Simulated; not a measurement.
# Kick test of a cell of LaSe

The cell was reached from a generator's guess, though it ends in a space group that the part of the Crystallography Open Database at hand lists for this formula.

All numbers below come from DFT PBE, scalar-relativistic, plane waves, PAW. Settings: cutoff 420 eV, Γ-centred mesh 12×12×12 on the computed 2-atom cell, Gaussian smearing of 0.10 eV; no spin polarisation.

The cell below (2 atoms, space group Fm-3m (No. 225)) is relaxed within its symmetry.

```
La Se
1.0
     0.00000    3.05296    3.05296
     3.05296    0.00000    3.05296
     3.05296    3.05296    0.00000
La Se
1 1
Direct
  0.50000 0.50000 0.50000
  0.00000 0.00000 0.00000
```

For the test a repeat of it with 8 atoms (edges 4.32, 7.48, 7.48 Å) was strained at random (σ = 1.5 % a component), the atoms were moved at random (σ = 0.05 Å), and all was relaxed again on a coarse 6×4×4 mesh (in the run’s order of axes) with 0.20 eV smearing, with no symmetry imposed.

An odd number of electrons in the primitive cell allows no gap without spin; a larger cell or a magnetic state could open one.

**Question.** Is the structure stable against such a distortion?

**Answer.** It returns, within 1 meV/atom of the unmoved cell on that mesh and with the same symmetry when read at 0.1 Å (Immm at 0.01 Å, so small strains and shifts remain). So it is stable against the distortions that fit this cell and that this random move excites. Modes that don't fit the cell aren't tested.

Wall-clock times, where recorded: PBE single point (8 atoms), 22 s; PBE cell relaxation (2 runs, 2 to 8 atoms), 13 s to 5.5 min each. They ran on one thread of Intel Xeon Platinum 8488C (Sapphire Rapids). Launch command: `dft run input.yaml --threads 1 --pin off --max-ram 2560MiB --backend cpu --events-out ev --progress --plain --runs-dir out`. The times give a sense of scale, and aren't a controlled comparison. The hosts were shared with other jobs. The program was a development build.
